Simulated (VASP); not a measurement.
Write the native input for VASP 6.6.1 that does the following.

```
Task                   : relaxation of cell and atoms
Functional             : PBE
Potentials or basis    : VASP PAW PBE potentials, release 64 (Si, F, N, H)
Cutoff                 : 600 eV
k mesh                 : 4 × 4 × 4
Occupations            : gaussian, width 0.05 eV
Spin                   : no spin polarisation
Further INCAR settings : ALGO = Normal; EDIFF = 1e-07; IBRION = 2; EDIFFG = -0.01; NSW = 60; ISIF = 3
```

The structure of SiH8N2F6 lies in POSCAR:

```
SiH8N2F6
1.0
    0.0000000000      4.1975000000      4.1975000000
    4.1975000000      0.0000000000      4.1975000000
    4.1975000000      4.1975000000      0.0000000000
Si F N H
1 6 2 8
Direct
    0.0000000000      0.0000000000      0.0000000000
    0.7974985110      0.2025014890      0.2025014890
    0.2025014890      0.7974985110      0.7974985110
    0.2025014890      0.7974985110      0.2025014890
    0.7974985110      0.2025014890      0.7974985110
    0.2025014890      0.2025014890      0.7974985110
    0.7974985110      0.7974985110      0.2025014890
    0.2500000000      0.2500000000      0.2500000000
    0.7500000000      0.7500000000      0.7500000000
    0.3208363046      0.3208363046      0.3208363046
    0.6791636954      0.6791636954      0.6791636954
    0.0374910861      0.3208363046      0.3208363046
    0.9625089139      0.6791636954      0.6791636954
    0.3208363046      0.0374910861      0.3208363046
    0.6791636954      0.9625089139      0.6791636954
    0.3208363046      0.3208363046      0.0374910861
    0.6791636954      0.6791636954      0.9625089139
```

The cell comes from a database or a generator and needn't be the stable form of this composition.

The input as run:

INCAR

```
SYSTEM = SiH8N2F6
ALGO = Normal ; EDIFF = 1E-7
EDIFFG = -0.01 ; ENCUT = 600
GGA = PE ; IBRION = 2
ISIF = 3 ; ISMEAR = 0
LASPH = .True. ; LCHARG = .False.
LREAL = .False. ; LWAVE = .False.
NELM = 80 ; NSW = 60
PREC = Accurate ; SIGMA = 0.05
```

KPOINTS

```
k-points
0
Gamma
  4 4 4
  0 0 0
```

Potentials or basis: VASP PAW PBE potentials, release 64 (Si, F, N, H).

Launch:

```bash
$ cat potpaw_PBE.64/Si/POTCAR potpaw_PBE.64/F/POTCAR potpaw_PBE.64/N/POTCAR potpaw_PBE.64/H/POTCAR > POTCAR
$ mpirun -np 1 vasp_std > vasp.out
```

It gave:

```
Relaxed volume                         : 8.50 Å³/atom
Relaxed cell                           : a = 5.889 Å, b = 5.889 Å, c = 5.889 Å, α = 60.00°, β = 60.00°, γ = 60.00°
Space group after relaxing (to 0.05 Å) : Fm-3m (No. 225)
Energy gained by relaxing              : 3.7 meV/atom
Ionic steps                            : 11
Pressure after relaxing                : 0.0 GPa
Largest force after relaxing           : 0.003 eV/Å
Band gap on the k mesh                 : 6.49 eV, direct
```

Wall time 5.7 min on 1 thread of Intel(R) Xeon(R) Platinum 8488C (Sapphire Rapids), on a shared host, peak memory 0.35 GiB.
